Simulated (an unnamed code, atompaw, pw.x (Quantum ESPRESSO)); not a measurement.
## Equation-of-state test of one PAW (atompaw) potential (Ce)

* Element: Ce (Z = 58)
* Generator: atompaw 4.2.0.5
* Type: PAW
* Functional: PBE
* Relativity: scalar-relativistic
* Frozen core: [Kr] 4d10
* Valence charge: 12
* Reference configuration: 4f1 5s2 5p6 5d2 6s1 6p0
* Partial waves: 5s (bound): rc 1.85 bohr; 6s (bound): rc 3.00 bohr; 5p (bound): rc 1.90 bohr; 6p (bound, empty): rc 3.00 bohr; 5d (bound): rc 3.00 bohr; 5d channel at 1.6 Ry: rc 3.00 bohr; 4f (bound): rc 1.50 bohr; 4f channel at 0.2 Ry: rc 1.50 bohr
* Local potential: bessel scheme, radius 2.95 bohr
* Core correction: smooth core density matched at 2.45 bohr
* Augmentation charge: besselshape compensation charge, radius 2.40 bohr; PAW radius 3.00 bohr; waves and projectors: custom rrkj gramschmidtortho

Atomic tests: cutoffs needed: 55 Ry and 80 Ry (the cutoffs (Ry, on a coarse ladder) from which the occupation-weighted sum of valence levels, in a spherical-Bessel basis at the reference potential, stays within 10 and 1 mRy of its value at 400 Ry); ghost test: no extra level below or beside the all-electron valence levels (s, p, d, f tested) (spherical-Bessel basis up to 400 Ry, 20 bohr box); lowest eigenvalue of the overlap operator: 0.04 (p channel).

Crystal test: bcc Ce in pw.x 7.5, no spin, 12³ k-points, Fermi–Dirac smearing 0.01 Ry, cutoffs 100/900 Ry. The reference is all-electron LAPW (unnamed code) with the same functional, mesh and smearing; V0 and B0 come from Birch–Murnaghan fits to the pressures at five volumes. Errors are pseudo minus all-electron; Δ is the rms difference of the E(V) curves that follow from these fits, minima aligned, over ±6 % about the mean V0. Mesh and smearing are coarse, so the numbers serve the comparison and aren't converged zero-temperature values; the lattice is a test structure that the element need not adopt. Spin polarisation and strong correlation are left out, which matters for this element.

All-electron: a0 = 3.858 Å (V0 = 28.70 Å³/atom), B0 = 24.6 GPa.

**Question.** How far does the potential miss the all-electron equation of state?

**Answer.** mean pressure error (GPa): +0.28; a0 (Å): 3.871; a0 error (%): +0.34; B0 error (%): +4.2; Δ (meV/atom): 1.7.

```
V (Å³/atom)  P all-electron (GPa)  P pseudo (GPa)
     27.170                  1.47            1.85
     27.885                  0.74            1.06
     28.600                  0.09            0.36
     29.315                 -0.50           -0.27
     30.030                 -1.04           -0.85
```

**Question.** At the middle volume, how do free energy and pressure move when the wave cutoff is lowered (ecutrho held at 900 Ry)?

**Answer.**

```json
{"cutoff (Ry)": "45", "shift of F (meV/atom)": "+450.6", "shift of P (GPa)": "-15.40"}
{"cutoff (Ry)": "60", "shift of F (meV/atom)": "+20.9", "shift of P (GPa)": "-0.49"}
{"cutoff (Ry)": "80", "shift of F (meV/atom)": "+9.3", "shift of P (GPa)": "-0.22"}
```

The 8 pw.x runs together took about 17 min on one core of a shared server CPU.
